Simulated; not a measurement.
# Yb: how the settings move a single-point run

Question: which choices in the input matter for Yb?

Method: reference: DFT, PBEsol, all-electron LAPW, scalar-relativistic.

### Step 1. The structure to begin with

It takes space group Fm-3m (No. 225, cubic). Conventional cell: a = 5.486 Å, b = 5.486 Å, c = 5.486 Å, α = 90.00°, β = 90.00°, γ = 90.00°. Yb (site symmetry m-3m) is surrounded by 12 Yb at 3.88 Å.

As a file:

```cif
data_structure
_symmetry_space_group_name_H-M 'Fm-3m'
_symmetry_Int_Tables_number 225
_cell_length_a 5.4862
_cell_length_b 5.4862
_cell_length_c 5.4862
_cell_angle_alpha 90.000
_cell_angle_beta 90.000
_cell_angle_gamma 90.000
_cell_volume 165.13
loop_
_atom_site_label
_atom_site_type_symbol
_atom_site_symmetry_multiplicity
_atom_site_Wyckoff_symbol
_atom_site_fract_x
_atom_site_fract_y
_atom_site_fract_z
_atom_site_occupancy
Yb1 Yb 4 a 0.00000 0.00000 0.00000 1
```

### Step 2. Baseline

File input.yaml:

```yaml
crystal:
  lattice:
    - [0.0, 2.7431, 2.7431]
    - [2.7431, 0.0, 2.7431]
    - [2.7431, 2.7431, 0.0]
  atoms:
    - { symbol: Yb, position: [0.0, 0.0, 0.0] }
kpoints:
  mp_grid: { grid: [12, 12, 12] }
  band_path:
    path:
      - [0.0, 0.0, 0.0]
      - [0.5, 0.0, 0.5]
      - [0.625, 0.25, 0.625]
      - [0.375, 0.375, 0.75]
      - [0.0, 0.0, 0.0]
      - [0.5, 0.5, 0.5]
      - [0.5, 0.25, 0.75]
      - [0.5, 0.0, 0.5]
    npoints: 5
scf:
  occupations: { method: fermi_dirac, width: 0.05 }
hamiltonian:
  xc: pbesol
  pseudopotentials: { kind: all_electron, lapw: { basis_error: 0.00025 } }
output:
  forces: true
  stress: true
  eigenvalues: true
```

The run is started by

```sh
$ dft run input.yaml --threads 1 --pin off --max-ram 3072MiB --backend cpu --events-out ev --progress --plain --runs-dir out
```

### Step 3. Changing settings: mp_grid.grid [8, 8, 8]

input.yaml, as its differences from that of step 2:

```diff
@@ -8,3 +8,3 @@
 kpoints:
-  mp_grid: { grid: [12, 12, 12] }
+  mp_grid: { grid: [8, 8, 8] }
   band_path:
```

What does the calculation give? Wanted: for each run, ending; energy change; pressure; gap; force.

The runs gave:

```tsv
run	ending	energy change	pressure (GPa)	gap (eV)	force (eV/Å)	cycles	time
reference	converged	0	-3.3	0.00	0.00	14	32 s
1: mp_grid.grid [8, 8, 8]	converged	-4.1 meV/atom	-3.3	0.00	0.00	14	16 s
```

Residual by cycle in the longest SCF loop of each run; runs are numbered as in the table. The quantity is the density residual dr2, in eV.

```tsv
cycle	reference	run 1
1	0.489	0.489
2	1.22	1.23
3	0.22	0.223
5	0.00932	0.00943
6	0.00293	0.00308
7	6.1e-4	6.2e-4
8	0.00867	0.0122
9	0.00614	0.00395
10	0.00104	7.5e-4
12	1.9e-6	9.0e-7
13	1.8e-8	5.1e-8
14	3.4e-11	1.4e-9
```

What this shows: Changing the k-point mesh moves the energy by -4.1 meV/atom. The energy is not variational in the mesh, so the sign tells nothing. Cost: 16 s against 32 s.

**Sources of the measured values.**

The values below are for the bulk metal and come from reference works; they serve as general checks rather than fine tests. The cubic lattice constant is 5.4848 Å at 297 K [1] and 5.481 Å at room temperature [2], a difference of 0.004 Å. Thermal expansion makes the room-temperature cell larger than a static one by roughly 0.03 Å, far more than that difference. The density is given as 6.972 g/cm³ [3], 6.977 g/cm³ [4] and 6.98 g/cm³ [5], in keeping with these cells.

The enthalpy of atomization at 298 K is 152.009 kJ/mol [7] or 152.1 kJ/mol [10]. The standard entropy at 298 K is 59.831 J/(mol K) [7], 59.9 J/(mol K) [8] or 14.31 cal/(mol K) [6]; in common units the three agree within 0.1 J/(mol K). The first carries the label alpha [7], a name now usually kept for the hexagonal low-temperature form, but the cubic form is the stable one at 298 K, so the value probably belongs to it. The heat capacity at constant pressure is 6.39 cal/(mol K) at 298.15 K [6]. The change from the β phase to the body-centred cubic γ phase, which takes place on heating to roughly 800 °C, absorbs 1.75 kJ/mol [8].

Two sublimation enthalpies need care. The value of 36.479 kcal/mol at 0 K [6] probably belongs to the hexagonal phase, which is stable at low temperature, although it lies within 1 kJ/mol of the atomization enthalpies above. The value of 155.6 kJ/mol [9] is about 3.5 kJ/mol higher than the atomization enthalpies above; the compilations differ here, and the choice between them stays open.

Sources

[1] a printed reference work, on crystal structure data of rare earth metals
[2] a printed reference work, on close-packed crystal structures of the elements
[3] a printed reference work, on nodularising agents and rare earths for cast iron
[4] a printed reference work, on physical and magnetic constants of rare-earth metals
[5] a printed reference work, on magnetic properties of rare earth metals
[6] a printed reference work, on thermochemical properties of inorganic compounds and elements
[7] a printed reference work, on thermochemical data of inorganic substances
[8] a printed reference work, on thermodynamic properties of rare-earth metals
[9] a printed reference work, on thermodynamic data of lanthanide elements and compounds
[10] a printed reference work, on atomization energies and heats of formation in teaching

Hardware for the timed runs behind this: one thread of Arm Neoverse V1. The hosts were shared with other jobs. The program was a development build.
